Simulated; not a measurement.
## Notes on TlBr2

```xyz
6
Lattice="2.0361 3.5266 0.0000 -2.0361 3.5266 0.0000 0.0000 0.0000 12.8357" Properties=species:S:1:pos:R:3 pbc="T T T"
Br   -0.0002    2.3512    0.0000
Br   -0.0002    4.7020    6.4178
Tl   -0.0002    2.3512    4.8134
Tl   -0.0002    4.7020   11.2312
Br    0.0000    0.0000    3.2089
Br    0.0000    0.0000    9.6268
```

Method: PBE, no spin polarisation; PAW, plane waves to 420 eV, 10×10×3 Γ-centred mesh, fermi-dirac occupations (width 0.1 eV), atoms fixed.

(1) What happens at the Fermi level?

(2) Is the cell too large or too small?

(3) Describe some of the short contacts.

(4) Where is the largest force?

(5) Which element gives electrons and which takes them?

Origin: a known structure type with other elements, at an estimated volume, so it need not be a known compound. Caveats: many states at the Fermi level without spin polarisation, so a magnetic state may lie lower; the Fermi level lies in a narrow band between gaps, which spin or distortion may split.

Results:

(1) It is a metal, with about 7.4 states/eV a cell as the mean within 0.25 eV of the Fermi level, mostly Br p (58 %) and Tl s (39 %).

(2) The pressure is 7.4 GPa (compression positive), so with the atoms held at these fractions the cell would first expand; the forces are large, so a full relaxation may end otherwise.

(3) Br–Tl at 2.85 Å: least valence density 0.29 e/Å³ and ELF 0.26 there. These are pseudo-fields; inside the PAW spheres they differ from the all-electron ones.

(4) The largest is on Br6 (and as large on other atoms): 1.12 eV/Å, components (0.00, 0.00, -1.12). It makes 124° with the line to a nearest neighbour, Tl4 at 2.85 Å.

(5) Bader charges in e: Tl +0.80, Br -0.40. In the mean Tl gives up most and Br takes most.

The run behind this (6 atoms in its input) took 71 s on one thread (processor not recorded). The program was a development build.
